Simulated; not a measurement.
## What internal relaxation does to the elastic constants of AlGaAsN

Computed with DFT PBE, scalar-relativistic, plane waves, PAW. Plane waves to 420 eV; Γ-centred k mesh 12×12×8; Fermi-Dirac smearing of 0.15 eV. No spin polarisation.

Relaxed structure:
```xyz
4
Lattice="3.6691 0.0000 0.0000 0.0000 3.5287 0.0000 0.0000 0.0000 5.1142" Properties=species:S:1:pos:R:3 pbc="T T T"
Al    1.8346    1.7643    2.8801
Ga    0.0000    0.0000   -0.2973
As    0.0000    1.7643    1.3185
N     1.8346    0.0000    3.7701
```

The cell was built by swapping an element in a database structure (itself possibly hypothetical) and relaxing; it need not be the stable form of this composition. In a metal, frequencies and elastic constants depend on the k mesh and the smearing, soft modes and shear constants most.

Clamped-ion constants (GPa, Voigt order; atoms follow the strain homogeneously):
```
177.0  35.4  64.4   0.0   0.0   0.0
 35.4 208.7  92.0   0.0   0.0   0.0
 64.4  92.0 141.0   0.0   0.0   0.0
  0.0   0.0   0.0 100.5   0.0   0.0
  0.0   0.0   0.0   0.0  94.2   0.0
  0.0   0.0   0.0   0.0   0.0  44.4
```

What are the constants once the atoms relax in each strained cell?

Answers

```
147.2  70.7  66.1   0.0   0.0   0.0
 70.7 158.3  88.2   0.0   0.0   0.0
 66.2  88.1 135.5   0.0   0.0   0.0
  0.0   0.0   0.0  69.9   0.0   0.0
  0.0   0.0   0.0   0.0  66.9   0.0
  0.0   0.0   0.0   0.0   0.0  44.4
```
The Voigt shear modulus goes from 70.1 to 50.7 GPa and the Voigt bulk modulus from 101.1 to 99.0 GPa. Relaxation subtracts ΛᵀK⁻¹Λ/V, with Λ the forces that a strain puts on the atoms and K the zone-centre force constants. At a stable cell this can only lower the diagonal constants, and it acts only for strains that share their symmetry with an optical mode; elsewhere, and where the coupling is weak, the constants hardly move.

Cost: 2 runs of about 71 core-minutes in all, on Oxide Virtual Turin-like Processor (Zen 5), Intel Xeon Platinum 8375C (Ice Lake) (shared hosts).